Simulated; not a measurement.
CsBr in the zincblende structure, relaxed with r2SCAN in a plane-wave code. The symmetry is F-43m (No. 216, cubic); a = 8.184 Å in the conventional setting, 68.51 Å³ an atom. Cs is surrounded by 4 Br at 3.54 Å; Br is surrounded by 4 Cs at 3.54 Å.

The axes x, y and z are those of this cell:
```xyz
2
Lattice="0.0000 4.0918 4.0918 4.0918 0.0000 4.0918 4.0918 4.0918 0.0000" Properties=species:S:1:pos:R:3 pbc="T T T"
Cs    0.0000    0.0000    0.0000
Br    2.0459    2.0459    2.0459
```

Unstrained: PBE gives an indirect gap of 3.970 eV, from W to Γ; the least direct gap is 4.155 eV at Γ. The r2SCAN gap is indirect, 4.556 eV (W to Γ), below the direct gap of 4.739 eV at Γ. With HSE06 the valence top lies at W and the conduction bottom at Γ, 5.030 eV higher; the smallest vertical gap, at Γ, is 5.222 eV. Meshes: PBE 6×6×6, r2SCAN 6×6×6, HSE06 4×4×4. Strains are changes of length per length. After each strain the atoms were relaxed again with r2SCAN within the symmetry that the strain leaves, so tilts or polar shifts that break it weren't tested; points keep the names that they have in the unstrained zone. The calculation is spin-unpolarised, and the structure need not be a phase that has been made.

Problem. Apply isotropic -2.88 % on every length. How far does the gap move, against the unstrained cell?

Solution. PBE: the gap goes from 3.970 to 4.070 eV (+0.100 eV). r2SCAN: the gap goes from 4.556 to 4.622 eV (+0.066 eV). HSE06: the gap goes from 5.030 to 5.137 eV (+0.107 eV). The r2SCAN energy rises by 11.2 meV an atom.

Problem. Apply uniaxial +0.61 % along [111], other directions held. How far does the gap move, against the unstrained cell?

Solution. PBE: the gap goes from 3.970 to 3.962 eV (-0.008 eV). r2SCAN: the gap goes from 4.556 to 4.551 eV (-0.005 eV). HSE06: the gap goes from 5.030 to 5.022 eV (-0.008 eV). The r2SCAN energy rises by 0.2 meV an atom.

Problem. Estimate what biaxial +2.39 % in x and y, z held does to the gap.

Solution. HSE06: the gap goes from 5.030 to 4.960 eV (-0.070 eV).

The runs are scalar-relativistic, without spin-orbit coupling.

The meshes of the hybrids are coarse, so their gaps aren't converged to the digits shown.

Wall-clock times with 2 atoms in the input: PBE single point (3 runs), 1.2 to 5.8 s each; r2SCAN single point (3 runs), 3 to 17 s each; HSE06 single point (4 runs), 26 s to 5.5 min each. They ran on 2 to 4 threads (processor not recorded). Launch command of the longest: `dft run input.yaml --threads 2 --pin off --max-ram 2211MiB --backend cpu --events-out ev --progress --plain --runs-dir out`. Each time covers all that its run computed. The program was a development build.
